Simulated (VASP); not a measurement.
**From VASP inputs to the unnamed code: TlCl (strained rocksalt)**

INCAR

```
ISIF = 2
NSW = 0
ISMEAR = 0
IBRION = -1
EDIFF = 1E-7
LCHARG = .FALSE.
SIGMA = 0.01
METAGGA = R2SCAN
NBANDS = 17
LASPH = .TRUE.
LREAL = .FALSE.
NELM = 120
PREC = Accurate
ENCUT = 520
LWAVE = .FALSE.
ALGO = Normal
```

KPOINTS

```
KPOINTS created by Atomic Simulation Environment
0
Gamma
8 8 8
0 0 0
```

KPOINTS_OPT

```
special points
6
Reciprocal
0.0000000000 0.0000000000 0.0000000000 1
0.5000000000 0.0000000000 0.5000000000 1
0.6250000000 0.2500000000 0.6250000000 1
0.3750000000 0.3750000000 0.7500000000 1
0.5000000000 0.5000000000 0.5000000000 1
0.5000000000 0.2500000000 0.7500000000 1
```

POSCAR

```
Tl Cl
 1.0000000000000000
     0.0000000000000000    3.2163560531000002    3.2163560531000002
     3.3417939391000000    0.0000000000000000    3.2163560531000002
     3.3417939391000000    3.2163560531000002    0.0000000000000000
 Tl  Cl
   1   1
Cartesian
  0.0000000000000000  0.0000000000000000  0.0000000000000000
  3.3417939391000000  3.2163560530999997  3.2163560530999997
```

VASP ran with the recommended PBE PAW datasets (20 valence electrons in the cell).

**Question.** Write an unnamed-code input for this cell and level of theory.

**Answer.** 

```yaml
crystal:
  lattice:
    - [0.0, 3.2163560531, 3.2163560531]
    - [3.3417939391, 0.0, 3.2163560531]
    - [3.3417939391, 3.2163560531, 0.0]
  atoms:
    - { symbol: Tl, position: [0.0, 0.0, 0.0] }
    - { symbol: Cl, position: [0.5, 0.5, 0.5] }
kpoints:
  mp_grid: { grid: [8, 8, 8] }
  band_path:
    path:
      - [0.0, 0.0, 0.0]
      - [0.5, 0.0, 0.5]
      - [0.625, 0.25, 0.625]
      - [0.375, 0.375, 0.75]
      - [0.5, 0.5, 0.5]
      - [0.5, 0.25, 0.75]
    npoints: 1
hamiltonian:
  xc: r2scan
scf:
  occupations: { method: fixed }
  n_extra_bands: 4
output:
  forces: true
  stress: true
  eigenvalues: true
```

Other inputs would serve too.

```tsv
	VASP	unnamed code
gap between bands v and c	2.84 eV	2.83 eV
least direct gap	2.84 eV	2.83 eV
pressure	-0.7 GPa	-0.7 GPa
```

Datasets and cutoffs are each program's own. VASP's cell holds 20 valence electrons and the unnamed code's 20. The unnamed code's stress includes a Pulay correction; VASP's doesn't.

Timing: the r2SCAN single point behind this (2 atoms in its input) took 1.8 min of wall time on one MPI rank of Intel Xeon 6975P-C. Command: `mpirun -np 1 vasp_std`. The host was shared with other jobs.
